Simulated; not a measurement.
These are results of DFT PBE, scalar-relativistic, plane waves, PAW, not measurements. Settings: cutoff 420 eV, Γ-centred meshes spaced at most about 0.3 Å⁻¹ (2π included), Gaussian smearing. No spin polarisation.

Temperature and zero-point effects are left out.

Two relaxed structures of Zn₄SeS₃:

A.

```
CELL_PARAMETERS angstrom
5.51558 0.00000 0.00000
0.00000 5.51558 0.00000
0.00000 0.00000 5.51558
ATOMIC_POSITIONS crystal
Zn 0.74361 0.74361 0.74361
Zn 0.74361 0.25639 0.25639
Zn 0.25639 0.74361 0.25639
Zn 0.25639 0.25639 0.74361
Se 0.00000 0.00000 0.00000
S 0.50000 0.50000 0.00000
S 0.50000 0.00000 0.50000
S 0.00000 0.50000 0.50000
```

B.

```
CELL_PARAMETERS angstrom
-2.75797 2.75797 5.51284
2.75797 -2.75797 5.51284
2.75797 2.75797 -5.51284
ATOMIC_POSITIONS crystal
Zn 0.37010 0.88640 0.00000
Zn 0.11360 0.11360 0.48371
Zn 0.88640 0.37010 0.00000
Zn 0.62990 0.62990 0.51629
Se 0.50000 0.50000 0.00000
S 0.75000 0.25000 0.50000
S 0.25000 0.75000 0.50000
S 0.00000 0.00000 0.00000
```

Question: Which arrangement of the elements on these sites is preferred, and by what margin?

Answer: They are level within the accuracy (2 meV/atom apart, with B the lower in these runs). The two share one framework of sites and differ in which element sits where. A has Se and S ordered on zinc blende sites, space group P-43m (No. 215), 21.0 Å³/atom and a gap of 1.73 eV on its mesh; B has Se and S ordered on zinc blende sites, space group I-42m (No. 121), 21.0 Å³/atom and a gap of 1.76 eV. Counting S or Se atoms around Zn (for each partner element, those within 1.25 times its shortest distance or 1.15 times the sum of covalent radii, where it is the nearest in units of that sum or under 1.3), A and B both have Zn 4. Both come from invented guesses. Shaken at random and relaxed again, A came back.

Kohn–Sham gaps at this level usually fall short of measured ones. Cells without such a test can be saddle points.
